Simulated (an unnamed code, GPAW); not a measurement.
# HgICl with PBE in single-zeta orbitals from a Python script

These are simulated results from GPAW 26.7.0, not measurements. The cell was built from a prototype and was relaxed with r2SCAN in plane waves (unnamed code). It may be hypothetical. It is a single sheet, repeated along a and b, with vacuum along c. All runs are without spin polarisation.

In-plane lattice: a = 4.160 Å, b = 4.160 Å, γ = 120.0°; thickness between the outer nuclei 3.15 Å. Hg has 3 Cl at 2.76 Å and 3 I at 2.99 Å; Cl has 3 Hg at 2.76 Å; I has 3 Hg at 2.99 Å.

The basis is minimal: single zeta, one radial function for each shell that the log's basis lists. It describes the filled bands fairly and the empty ones poorly.

The script, run.py:

```python
import json
from ase import Atoms
from gpaw import GPAW, PW, FermiDirac

atoms = Atoms(['Hg', 'Cl', 'I'],
              cell=[[4.15954315, 0.0, 0.0], [-2.07977157, 3.60227004, 0.0], [0.0, 0.0, 29.83338203]],
              scaled_positions=[[0.0, 0.0, 0.306252938], [0.333333333, 0.666666667, 0.352180097], [0.666666667, 0.333333333, 0.246593421]],
              pbc=True)
calc = GPAW(mode='lcao', basis='sz(dzp)', h=0.2, xc='PBE', kpts={'size': (6, 6, 1), 'gamma': True},
            occupations=FermiDirac(0.02), maxiter=100, legacy_gpaw=True, txt='gpaw.txt')
atoms.calc = calc
res = {'energy': atoms.get_potential_energy(force_consistent=True)}
res['electrons'] = calc.get_number_of_electrons()
res['k'] = calc.get_ibz_k_points().tolist()
res['levels'] = [calc.get_eigenvalues(kpt=i).tolist() for i in range(len(res['k']))]
points = [[0.0, 0.0, 0.0], [0.5, 0.0, 0.0], [0.333333, 0.333333, 0.0]]
bands = calc.fixed_density(kpts=points, symmetry='off', txt='bands.txt')
res['points'] = [bands.get_eigenvalues(kpt=i).tolist() for i in range(len(points))]
json.dump(res, open('results.json', 'w'))
print('free energy (eV):', round(res['energy'], 5))
```

Command: `python run.py`.

The log gpaw.txt, trimmed of paths, versions and times, then the last line on the terminal. An iter line gives the energy in eV and the logarithms of the changes of orbitals (plane waves alone) and density (c: converged):

```
___ ___ ___ _ _ _
 |   |   |_  | | | |

 | | | | | . | | | |

 |__ |  _|___|_____|  26.7.0
 |___|_|

Input parameters:
  basis: sz(dzp)
  h: 0.2
  kpts: {gamma: True,
         size: (6, 6, 1)}
  maxiter: 100
  mode: lcao
  occupations: {fixmagmom: False,
                name: fermi-dirac,
                width: 0.02}
  xc: PBE

System changes: positions, numbers, cell, pbc, initial_charges, initial_magmoms

Initialize ...

species:
  Hg:
    name:    Mercury
    Z:       80.0
    valence: 18
    core:    62
    charge:  0.0  # [|e|]
    compensation charges:
      type: gauss
      rc: 0.41  # [Å]
      lmax: 2
    cutoffs:
      filter: 2.17  # [Å]
      core: 2.06  # [Å]
    projectors
    | kind |    occ | energy [eV] | rcut [Å] |

    |------|--------|-------------|----------|

    |   6s |  2.000 |      -6.783 |    1.307 |

    |   5p |  6.000 |     -66.572 |    1.291 |

    |   6p |  0.000 |      -1.056 |    1.291 |

    |   5d | 10.000 |      -9.891 |    1.302 |

    |    s |        |      20.429 |    1.307 |

    |    d |        |      17.320 |    1.302 |

    LCAO basis set for Hg:
      Name: sz(dzp)
      Number of radial functions: 4
      Number of spherical harmonics: 12
        l=0, rc=7.9688 Bohr: 6s-sz confined orbital
        l=1, rc=3.3594 Bohr: 5p-sz confined orbital
        l=1, rc=12.7031 Bohr: 6p-sz confined orbital
        l=2, rc=5.3594 Bohr: 5d-sz confined orbital
      Number of RI-basis functions 0

  Cl:
    name:    Chlorine
    Z:       17.0
    valence: 7
    core:    10
    charge:  0.0  # [|e|]
    compensation charges:
      type: gauss
      rc: 0.25  # [Å]
      lmax: 2
    cutoffs:
      filter: 1.40  # [Å]
      core: 1.49  # [Å]
    projectors
    | kind |    occ | energy [eV] | rcut [Å] |

    |------|--------|-------------|----------|

    |   3s |  2.000 |     -20.689 |    0.794 |

    |   3p |  5.000 |      -8.594 |    0.794 |

    |    s |        |       6.523 |    0.794 |

    |    p |        |      18.617 |    0.794 |

    |    d |        |       0.000 |    0.794 |

    LCAO basis set for Cl:
      Name: sz(dzp)
      Number of radial functions: 2
      Number of spherical harmonics: 4
        l=0, rc=5.1719 Bohr: 3s-sz confined orbital
        l=1, rc=6.2656 Bohr: 3p-sz confined orbital
      Number of RI-basis functions 0

  I:
    name:    Iodine
    Z:       53.0
    valence: 7
    core:    46
    charge:  0.0  # [|e|]
    compensation charges:
      type: gauss
      rc: 0.37  # [Å]
      lmax: 2
    cutoffs:
      filter: 2.06  # [Å]
      core: 2.90  # [Å]
    projectors
    | kind |    occ | energy [eV] | rcut [Å] |

    |------|--------|-------------|----------|

    |   5s |  2.000 |     -17.382 |    1.164 |

    |   5p |  5.000 |      -7.088 |    1.164 |

    |    s |        |       9.829 |    1.164 |

    |    p |        |      20.123 |    1.164 |

    |    d |        |       0.000 |    1.164 |

    LCAO basis set for I:
      Name: sz(dzp)
      Number of radial functions: 2
      Number of spherical harmonics: 4
        l=0, rc=5.8750 Bohr: 5s-sz confined orbital
        l=1, rc=7.5156 Bohr: 5p-sz confined orbital
      Number of RI-basis functions 0

Reference energy: -739251.523789  # eV

Spin-paired calculation

Convergence criteria:
 Maximum [total energy] change in last 3 cyles: 0.0005 eV / valence electron
 Maximum integral of absolute [dens]ity change: 0.0001 electrons / valence electron
 Maximum integral of absolute [eigenst]ate change: 4e-08 eV^2 / valence electron
 Maximum number of scf [iter]ations: 100
 (Square brackets indicate name in SCF output, whereas a 'c' in
 the SCF output indicates the quantity has converged.)

Symmetries present (total): 2

  ( 1  0  0)  ( 0 -1  0)
  ( 0  1  0)  (-1  0  0)
  ( 0  0  1)  ( 0  0  1)

36 k-points: 6 x 6 x 1 Monkhorst-Pack grid + [1/12,1/12,0.000000]
13 k-points in the irreducible part of the Brillouin zone
       k-points in crystal coordinates                weights
   0:     0.00000000    0.00000000    0.00000000          1/36
   1:     0.16666667   -0.16666667    0.00000000          2/36
   2:     0.16666667    0.00000000    0.00000000          4/36
   3:     0.16666667    0.16666667    0.00000000          2/36
   4:     0.33333333   -0.33333333    0.00000000          2/36
   5:     0.33333333   -0.16666667    0.00000000          4/36
   6:     0.33333333    0.00000000    0.00000000          4/36
   7:     0.33333333    0.16666667    0.00000000          4/36
   8:     0.33333333    0.33333333    0.00000000          2/36
   9:     0.50000000    0.00000000    0.00000000          2/36
          ...
  12:     0.50000000    0.50000000    0.00000000          1/36

Wave functions: LCAO
  Diagonalizer: Serial LAPACK
  Atomic Correction: dense with blas
  Data-type: complex

Occupation numbers: Fermi-Dirac:
  width: 0.0200  # eV

Eigensolver
   LCAO using direct dense diagonalizer

Densities:
  Coarse grid: 20*20*148 grid
  Fine grid: 40*40*296 grid
  Total Charge: 0.000000

Density mixing:
  Method: separate
  Backend: msr1
  Linear mixing parameter: 0.05
  old densities: 10
  Width of damping distribution: 1.1
  Damping of long wavelength oscillations: 20

Hamiltonian:
  XC and Coulomb potentials evaluated on a 40*40*296 grid
  Using the PBE Exchange-Correlation functional
  Interpolation: tri-quintic (5. degree polynomial)
  Poisson solver: FastPoissonSolver using
    Stencil: 8*3+1=25 point O(h^6) finite-difference Laplacian
    FFT axes: [np.int64(0), np.int64(1), np.int64(2)]
    FST axes: []

XC parameters: PBE with 2 nearest neighbor stencil

Total number of cores used: 1

Number of atoms: 3
Number of atomic orbitals: 20
Number of bands in calculation: 20
Number of valence electrons: 32
Bands to converge: occupied
Positions:
   0 Hg     0.000000    0.000000    9.136561    ( 0.0000,  0.0000,  0.0000)
   1 Cl     0.000000    2.401513   10.506723    ( 0.0000,  0.0000,  0.0000)
   2 I      2.079772    1.200757    7.356716    ( 0.0000,  0.0000,  0.0000)

Unit cell:
           periodic     x           y           z      points  spacing
  1. axis:    yes    4.159543    0.000000    0.000000    20     0.1801
  2. axis:    yes   -2.079772    3.602270    0.000000    20     0.1801
  3. axis:    yes    0.000000    0.000000   29.833382   148     0.2016

  Lengths:   4.159543   4.159543  29.833382
  Angles:   90.000000  90.000000 120.000000

Effective grid spacing dv^(1/3) = 0.1962

iter:   1    -3.229828        c
iter:   2    -3.144939        c -1.29
iter:   3    -2.815062        c -1.32
iter:   4    -2.804801        c -1.99
iter:   5    -2.803490c       c -2.34
iter:   6    -2.801195c       c -2.61
iter:   7    -2.801171c       c -3.53
iter:   8    -2.801169c       c -4.05c

Converged after 8 iterations.

Energy contributions relative to reference atoms: (reference = -739251.523789)

Kinetic:        +79.522011
Potential:      -70.533372
External:        +0.000000
XC:             -12.020717
Entropy (-ST):   -0.000000
Local:           +0.230909
SIC:             +0.000000
--------------------------
Free energy:     -2.801169
Extrapolated:    -2.801169

Showing only first 2 kpts
 Kpt  Band  Eigenvalues  Occupancy
  0    14     -4.43747    2.00000
  0    15     -4.43713    2.00000
  0    16     -2.60566    0.00000
  0    17      0.79361    0.00000

  1    14     -5.18150    2.00000
  1    15     -4.56709    2.00000
  1    16     -2.24306    0.00000
  1    17      1.46592    0.00000

Fermi level: -3.01562

Gap: 1.831 eV
Transition (v -> c):
  (s=0, k=0, n=15, [0.00, 0.00, 0.00]) -> (s=0, k=0, n=16, [0.00, 0.00, 0.00])
No difference between direct/indirect transitions

free energy (eV): -2.80117
```

The gap in the log is over the mesh alone; results.json adds the listed points. PBE in single-zeta orbitals gives a gap of 1.83 eV. On the same cell, plane-wave PBE (unnamed code, 12×12×1 k points and the special points) gives a gap of 1.61 eV and r2SCAN a gap of 1.95 eV; on shared hosts these took about 32 and 75 core-seconds on the 3-atom cell. Spin-orbit coupling, left out in all these runs, can cut or reorder the gap by tenths of an eV, up to about 1 eV with Pb or Bi.

Spin-orbit coupling is left out; in compounds of Pb, Bi, Tl or Hg it can lower a gap by up to about 1 eV, split its edges or invert the bands.
